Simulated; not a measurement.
# CdSnAs2: the cell at several levels of theory

One table from this session's results is given with a row withheld; the runs are named, their logs left out.

The runs shown are made with an electronic-structure code. PAW datasets, plane waves, zero pressure. The cell comes from a prototype generator: it can be a known phase or a hypothetical one. Spin polarisation is off.

## The system as given

It is tetragonal, P-4m2 (No. 115); conventional cell a = 4.202 Å, c = 5.942 Å, 26.23 Å³ an atom. Around Cd lie 4 As at 2.57 Å; around As lie 2 Cd at 2.57 Å and 2 Sn at 2.57 Å; around Sn lie 4 As at 2.57 Å.

As a file:

Space group P-4m2 (No. 115). a = 4.202 Å, b = 4.202 Å, c = 5.942 Å, α = 90.00°, β = 90.00°, γ = 90.00°
```
atom  site  symmetry       x       y       z
  Cd    1a      -4m2  0.0000  0.0000  0.0000
  As    2g      2mm.  0.0000  0.5000  0.2500
  Sn    1c      -4m2  0.5000  0.5000  0.5000
```

The first run:

input.yaml

```yaml
crystal:
  lattice:
    - [4.2017730551, 0.0, 0.0]
    - [0.0, 4.2017730551, 0.0]
    - [0.0, 0.0, 5.9422044406]
  atoms:
    - { symbol: Cd, position: [0.0, 0.0, 0.0] }
    - { symbol: As, position: [0.0, 0.5, 0.25] }
    - { symbol: Sn, position: [0.5, 0.5, 0.5] }
    - { symbol: As, position: [0.5, 0.0, 0.75] }
kpoints:
  mp_grid: { grid: [6, 6, 4] }
hamiltonian:
  xc: pbe
scf:
  occupations: { method: fermi_dirac, width: 0.02 }
relax:
  f_tol: 0.005
  cell: {}
```

On the command line:

```
> dft run input.yaml --threads 2 --pin off --max-ram 2211MiB --backend cpu --events-out ev --progress --plain --runs-dir out
```

Steps of the session up to this table: Relaxation with PBE; Relaxing with r2SCAN; Relaxation with PBEsol; Relaxing with LDA; HSE06: cell and atoms.

One table of the session follows, with a row left open; its other results are not shown here.

```
 level  a (Å)  c (Å)  volume (Å³/atom)
   PBE      ?      ?                 ?
r2SCAN  4.280  6.191            28.359
PBEsol  4.274  6.119            27.951
   LDA  4.235  6.044            27.106
 HSE06  4.299  6.162            28.474
```

**Question.** Estimate the row for PBE.

**Answer.** a (Å): 4.349; c (Å): 6.226; volume (Å³/atom): 29.431. In the column «a (Å)» it is the highest.

**Reading.** From the start to the first minimum the volume moved by +12.2 %. LDA gives the smallest cell and PBE the largest; they differ by 8.6 % in volume, a mean of 2.8 % in length. The meshes differ: PBE 6×6×4, r2SCAN 6×6×4, PBEsol 6×6×4, LDA 6×6×4, HSE06 4×4×4.

To keep in mind: Warnings in the runs' records: filled band counts differ across k points.

Wall times with 4 atoms in the input: PBE relaxation, 17 s; LDA relaxation, 19 s; PBEsol relaxation, 22 s; r2SCAN relaxation, 41 s; HSE06 relaxation, 5.9 min. They ran on 2 threads of Intel Xeon Platinum 8488C (Sapphire Rapids). Each time covers all that its run computed. The hosts were shared with other jobs. The program was a development build.
